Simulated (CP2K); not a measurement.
GaF:

```
Ga F
1.0
     2.88766    0.00000    0.00000
     0.00000    2.88766    0.00000
     0.00000    0.00000    3.91613
Ga F
1 1
Direct
  0.00000 0.00000 0.00000
  0.50000 0.50000 0.50000
```

The cell was built by a generator and needn't be a form met in nature.

Base run:

```yaml
Program: CP2K 2026.2
Functional: PBE
Potentials_or_basis: POTENTIAL_UZH Ga GTH-PBE-q13, F GTH-PBE-q7; TZVP-MOLOPT-PBE-GTH basis
Density_cutoff: 14966 eV
k_mesh: 9 × 9 × 7
Occupations: fermi-dirac, width 0.05 eV
Spin: no spin polarisation
```

Its results: band gap on the k mesh 0.33 eV, indirect (least direct gap 1.56 eV); pressure -3.6 GPa.

The run is repeated on the same cell with these changes: functional from PBE to RPBE. What comes out?

Band gap on the k mesh 0.31 eV, indirect (least direct gap 1.57 eV); pressure -1.0 GPa.

RPBE binds less tightly than PBE, so the same cell stands under more pressure.

Caveats: an odd mesh through Γ misses points on the zone boundary, where band edges often lie; the basis of atomic orbitals isn't converged, which shifts pressures, moduli and gaps; the potentials were made for another functional, which shifts forces and pressure (some runs).

Not every run made on this cell is shown here.

Wall-clock times with 2 atoms in the input: PBE single point, 64 s; RPBE single point, 66 s. They ran on one thread of Arm Neoverse V2. Launch command: `OMP_NUM_THREADS=1 cp2k.psmp -i gaf_scf.inp -o gaf_scf.out`. The times give a sense of scale, and aren't a controlled comparison. The hosts were shared with other jobs, which can slow a run.
